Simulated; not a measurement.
## What DFT gives for NiSbCO

```
Sb Ni O C
1.0
     3.71706   -0.02149   -0.04695
    -0.02149    3.79747   -0.00781
    -0.09400   -0.01564    7.57093
Sb Ni O C
2 2 2 2
Direct
  0.26364 0.26207 0.14545
  0.74009 0.75360 0.85292
  0.77588 0.24164 0.49484
  0.26262 0.75784 0.51496
  0.77499 0.25685 0.02135
  0.25648 0.74154 0.00074
  0.24028 0.26351 0.62149
  0.76344 0.75944 0.37637
```

Method: PBE, with U = 4.31 eV and J = 0.42 eV on Ni d (all-electron-ortho-atomic projectors), collinear spin; PAW, plane waves to 420 eV, 5×5×3 (shifted by 0.5, 0, 0.5 steps) mesh, fermi-dirac occupations (width 0.0152 eV), atoms fixed.

The state carries no moments; the state need not be the lowest.

Task: Metal or insulator?

Result: It is a metal, with about 3.1 states/eV a cell as the mean within 0.25 eV of the Fermi level, mostly Ni d (41 %) and C p (37 %).

Task: What do density and ELF say about some of the short contacts?

Result: Ni–C at 1.95 Å: least valence density 0.75 e/Å³ and ELF 0.44 there. Sb–O at 2.02 Å: least valence density 0.73 e/Å³ and ELF 0.27 there. Both are smooth PAW fields, read partly inside the augmentation spheres.

Task: Is the cell too large or too small?

Result: The pressure is -1.0 GPa (compression positive), so with the atoms held at these fractions the cell would first shrink; the forces are large, so a full relaxation may end otherwise. The principal stresses -8.5, 1.5, 4.1 GPa differ, so its shape would change too.

Task: Which atom feels the largest force, and which way?

Result: The largest is on Sb1: 3.70 eV/Å, components (0.54, -0.15, 3.66). It makes 125° with the line to a nearest neighbour, O5 at 2.02 Å.

Task: Give the Bader charges.

Result: Bader charges in e: Ni +0.39, Sb +1.64 to +1.79, C -0.85 to -0.81, O -1.27. In the mean Sb gives up most and O takes most.

Origin: a cell with some sites substituted, so it need not be a known compound. Caveats: the input typed no starting moments; the k mesh is coarse if the cell is a metal; atoms or cell far from equilibrium.

Timing: the run behind this (8 atoms in its input) took 2.3 min of wall time on one thread (processor not recorded). The program was a development build.
